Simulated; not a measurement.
Method: DFT PBE, scalar-relativistic, plane waves, PAW. All cells share a 420 eV cutoff and Γ-centred k meshes spaced at most about 0.3 Å⁻¹ (about 0.25 or finer for metals, 2π included). Collinear spin in cells that started with moments and kept them past the coarse steps, no spin elsewhere.

These are static total energies at zero pressure. All come from trial cells, and lower structures may exist.

Problem. Which of these relaxed structures of CrAuF3 is the lowest in energy?
1.

Space group P6/mmm (No. 191). a = 4.305 Å, b = 4.305 Å, c = 5.330 Å, α = 90.00°, β = 90.00°, γ = 120.00°
```tsv
atom	site	symmetry	x	y	z
Cr	1b	6/mmm	0.0000	0.0000	0.5000
Au	1a	6/mmm	0.0000	0.0000	0.0000
F	3g	mmm	0.5000	0.0000	0.5000
```

2.

Space group Pm-3m (No. 221). a = 4.077 Å, b = 4.077 Å, c = 4.077 Å, α = 90.00°, β = 90.00°, γ = 90.00°
| atom | site | symmetry | x | y | z |
| --- | --- | --- | --- | --- | --- |
| Cr | 1a | m-3m | 0.0000 | 0.0000 | 0.0000 |
| Au | 1b | m-3m | 0.5000 | 0.5000 | 0.5000 |
| F | 3d | 4/mm.m | 0.5000 | 0.0000 | 0.0000 |

3.

Space group Pm-3m (No. 221). a = 4.446 Å, b = 4.446 Å, c = 4.446 Å, α = 90.00°, β = 90.00°, γ = 90.00°
| atom | site | symmetry | x | y | z |
| --- | --- | --- | --- | --- | --- |
| Cr | 1a | m-3m | 0.0000 | 0.0000 | 0.0000 |
| Au | 1b | m-3m | 0.5000 | 0.5000 | 0.5000 |
| F | 3c | 4/mm.m | 0.0000 | 0.5000 | 0.5000 |

Solution. 2. It has the cubic perovskite type, space group Pm-3m (No. 221); the next, 1, with space group P6/mmm (No. 191), lies 0.83 eV/atom higher. Largest moments: 2 2.9 μB, 1 2.7 μB, 3 4.5 μB. Counting F atoms around Au and Cr (those within 1.25 times the shortest such distance or 1.15 times the sum of covalent radii; the shortest distance is added where it is long for a bond), the lowest has Cr 6, Au 12 from 2.9 Å and the next has Cr 6, Au 12 from 3.4 Å.

These runs have no spin–orbit coupling, which can matter for Au. In such compounds of Cr a zero gap at this level may well be an artefact, since no Hubbard U is applied. Another magnetic order may lie lower. Cells relaxed within their symmetry can be saddle points. Some structure types and database cells were kept out of the candidates from the start, so a known form may be missing.

Time and hardware: 3 of the runs behind this (PBE cell relaxation; inputs of 5 atoms) took 59 s to 2.9 min of wall time each, on one thread of Intel Xeon at 2.7 GHz. Launch command: `dft run input.yaml --threads 1 --pin off --max-ram 2560MiB --backend cpu --events-out ev --progress --plain --runs-dir out`. The hosts were shared, so the times are rough. The program was a development build.
